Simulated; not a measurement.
# Two states of VIO

```yaml
crystal:
  lattice:
    - [4.10953, 0.00364, -0.00091]
    - [0.00326, 3.67480, 0.00169]
    - [-0.00204, 0.00421, 9.15523]
  atoms:
    - { symbol: V, position: [0.25276, 0.30152, 0.09541] }
    - { symbol: V, position: [0.76682, 0.69884, 0.88768] }
    - { symbol: O, position: [0.26270, 0.76873, 0.93910] }
    - { symbol: O, position: [0.75720, 0.24374, 0.03294] }
    - { symbol: I, position: [0.25548, 0.75498, 0.30988] }
    - { symbol: I, position: [0.76460, 0.20704, 0.68202] }
```

Method: PBE, with U_eff = 5.48 eV on V d (all-electron-ortho-atomic projectors); PAW, plane waves to 420 eV, 5×5×2 (shifted by 0, 0.5, 0 steps) mesh, methfessel-paxton occupations (width 0.188 eV), atoms fixed.

State A: V1 up, V2 up (collinear spin). State B: V1 down, V2 up (collinear spin).

Q: Compare the two self-consistent states.

A: They are level within 1 meV an atom.

```csv
state,free energy (meV/atom),largest moment in a small sphere (μB),net moment (μB/cell),gap on mesh (eV),pressure (GPa),largest force (eV/Å)
A,0.6,1.73,4.00,1.39,-2.1,2.94
B,0.0,1.72,0.00,1.43,-2.2,2.96
```

Origin: a cell with some sites substituted, so it need not be a known compound. Caveats: an odd or shifted mesh can miss the band edges, so this level's true gap may be smaller; no spin-orbit coupling, which can shift this gap by tenths of an eV; atoms or cell far from equilibrium; wide smearing.

Of two timed runs behind this (inputs of 6 atoms), the shorter took 67 s of wall time and the longer 97 s, on one thread (processor not recorded). Launch command: `dft run input.yaml --threads 1 --pin off --max-ram 2560MiB --backend cpu --events-out ev --progress --plain --runs-dir out`. The program was a development build.
